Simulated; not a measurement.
Computed with an electronic-structure code, DFT PBE, scalar-relativistic, plane waves, PAW. All cells share a 420 eV cutoff and Γ-centred k meshes spaced about 0.3 Å⁻¹ or finer (0.25 for metals, 2π included). No spin polarisation in the final relaxations.

All energies are static (0 K, no zero-point motion). All come from trial cells, and lower structures may exist.

Question: Order these relaxed structures of TaGe₃Pt₂ by energy, lowest first, with the energy over the lowest of them.
A.

```
CELL_PARAMETERS angstrom
3.71932 0.00000 0.00000
0.00000 3.71932 0.00000
0.00000 0.00000 7.41304
ATOMIC_POSITIONS crystal
Ta 0.00000 0.00000 0.00000
Ge 0.00000 0.50000 0.35183
Ge 0.50000 0.00000 0.64817
Ge 0.50000 0.50000 0.00000
Pt 0.00000 0.50000 0.70122
Pt 0.50000 0.00000 0.29878
```

B.

```
CELL_PARAMETERS angstrom
6.09365 0.00000 0.00000
0.00000 6.09365 0.00000
0.00000 0.00000 6.09365
ATOMIC_POSITIONS crystal
Ta 0.50000 0.50000 0.50000
Ta 0.00000 0.00000 0.00000
Ge 0.00000 0.50000 0.00000
Ge 0.50000 0.00000 0.00000
Ge 0.00000 0.50000 0.50000
Ge 0.00000 0.00000 0.50000
Ge 0.50000 0.00000 0.50000
Ge 0.50000 0.50000 0.00000
Pt 0.75000 0.75000 0.25000
Pt 0.75000 0.25000 0.75000
Pt 0.25000 0.75000 0.75000
Pt 0.25000 0.25000 0.25000
```

C.

```
CELL_PARAMETERS angstrom
4.36471 0.00000 0.00000
0.00000 4.36471 0.00000
0.00000 0.00000 5.97110
ATOMIC_POSITIONS crystal
Ta 0.50000 0.50000 0.00000
Ge 0.00000 0.00000 0.00000
Ge 0.50000 0.50000 0.50000
Ge 0.00000 0.00000 0.50000
Pt 0.50000 0.00000 0.76432
Pt 0.00000 0.50000 0.23568
```

Answer: C (0 meV/atom), B (69 meV/atom), A (142 meV/atom). Forms: C P-4m2; B Pn-3m; A P-4m2. Counting Ge atoms around Pt and Ta (those within 1.25 times the shortest such distance or 1.15 times the sum of covalent radii; a plus sign parts nearer from farther groups): C has Ta 6, Pt 6; B has Ta 6, Pt 6; A has Ta 4+4, Pt 7.

Spin–orbit coupling, which can matter for Pt and Ta, is left out. Cells relaxed within their symmetry can be saddle points. Some structure types and database cells were kept out of the candidates from the start, so a known form may be missing.

Cost: 6 of the runs behind this (PBE cell relaxation; inputs of 6 to 12 atoms) needed 24 s to 2.6 min of wall time each (median 75 s), on one thread of Intel Xeon Platinum 8375C (Ice Lake). Launch command: `dft run input.yaml --threads 1 --pin off --max-ram 2560MiB --backend cpu --events-out ev --progress --plain --runs-dir out`. The hosts were shared, and the program was a development build.
